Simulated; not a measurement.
## F started in the widest void in cubic perovskite KTaO3, 41 atoms, charge −1

All numbers come from an electronic-structure code (PAW, plane waves, no spin–orbit coupling) at the single k point (¼, ¼, ¼) without its symmetry partners. The atoms were relaxed with PBEsol in a fixed cell; other functionals are single points on those atoms unless said otherwise. The valence top and gap of the host come from its small cell on a dense mesh, with the band extrema sought between the mesh points, lined up by the mean potential, PBEsol gap 2.13 eV, HSE06 (atoms relaxed with HSE06) gap 3.59 eV. The charge correction uses an assumed dielectric constant of 200.

Cell: a = 7.971 Å, b = 7.971 Å, c = 7.971 Å, α = 90.00°, β = 90.00°, γ = 90.00°.

Nearest atoms after relaxation, from the placed atom (for vacancies from the middle of the vacant sites): Ta at 2.10 Å, O at 2.14 Å, O at 2.27 Å, K at 2.33 Å, K at 2.33 Å, O at 2.34 Å, Ta at 2.38 Å, O at 2.74 Å.

Chemical potentials μ are those of reference phases of the elements at zero temperature by the same functional (the usual solids, diamond for C, grey Sn, and the molecules H2, N2, O2, F2, Cl2, Br2 and S8).

```
functional  E(defect) − E(host) − Σ nμ + q·E_VBM (eV)  monopole (eV)  alignment (eV)  formation energy at E_F = VBM (eV)  moment (μB)              wall time, shared host
    PBEsol                                       1.92           0.01           -0.03                                1.90  0 (no spin)  6.5 s on NVIDIA GB200 (relaxation)
```

**Question.** Estimate the formation energy and moment that HSE06 (atoms relaxed with HSE06) gives on these atoms.

**Answer.** 3.24 eV at E_F = VBM (3.25 eV before the monopole term 0.01 eV and the alignment -0.02 eV), moment 0 (no spin).

**Question.** How does the monopole term follow by hand for this cubic cell?

**Answer.** q²·α·e²/(4πε₀)/(2εL) with the Madelung constant α = 2.837 and e²/4πε₀ = 14.40 eV·Å: 1 × 2.837 × 14.40 / (2 × 200 × 7.971) = 0.01 eV.

HSE06 (atoms relaxed with HSE06) one-electron levels near the gap (the ten most localised at most), from the host's valence top, not corrected for the charge's images:

```
level (eV)  spin  filling  atoms sharing it  element of the atom with most weight
     -0.25  both     2.00              13.5                                spread
     -0.19  both     2.00              19.3                                spread
     -0.15  both     2.00              18.9                                spread
     -0.12  both     2.00              12.7                                spread
     -0.09  both     2.00              14.4                                spread
      0.10  both     2.00               6.1                                     O
      0.67  both     2.00               6.3                                     O
```

All elements are taken at their own reference at once; growth conditions shift these energies, within the limits that competing phases set.

The ideal cubic host may itself distort, and that gain is in these energies.

One k point and a cell of this size can leave errors of several tenths of an eV in such numbers.
